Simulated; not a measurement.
Input and command of a plane-wave DFT calculation:

```yaml
crystal:
  lattice:
    - [-3.0739488264, 3.0739488264, 3.0739488264]
    - [3.0739488264, -3.0739488264, 3.0739488264]
    - [3.0739488264, 3.0739488264, -3.0739488264]
  atoms:
    - { symbol: In, position: [0.0, 0.0, 0.0] }
    - { symbol: Si, position: [0.0, 0.5, 0.5] }
    - { symbol: Si, position: [0.5, 0.0, 0.5] }
    - { symbol: Si, position: [0.5, 0.5, 0.0] }
    - { symbol: O, position: [0.334, 0.334, 0.334] }
    - { symbol: O, position: [0.666, 0.0, 0.0] }
    - { symbol: O, position: [0.0, 0.0, 0.666] }
    - { symbol: O, position: [0.0, 0.666, 0.0] }
basis:
  ecutwfc: 420
kpoints:
  mp_grid: { grid: [4, 4, 4] }
hamiltonian:
  xc: pbe
scf:
  occupations: { method: gaussian, width: 0.1 }
  lower_state_search: "off"
output:
  forces: true
  stress: true
  eigenvalues: true
relax:
  adjacent_minimum: "off"
  f_tol: 0.04
  max_steps: 70
  cell: { stress_tol: 0.4 }
```

```bash
dft run input.yaml --threads 1 --pin off --max-ram 2560MiB --backend cpu --events-out ev --progress --plain --runs-dir out
```

Processor: Arm Neoverse V2, 1 thread, on a host shared with other jobs.

Estimate time, memory and problem size.

About 23 s on 1 thread of Arm Neoverse V2, with other jobs on the host, peak memory 0.34 GiB. It solves 33 bands at 8 k points (the mesh reduced by symmetry) with about 1985 plane waves (on the last cell), in 57 SCF iterations over 9 ionic steps.
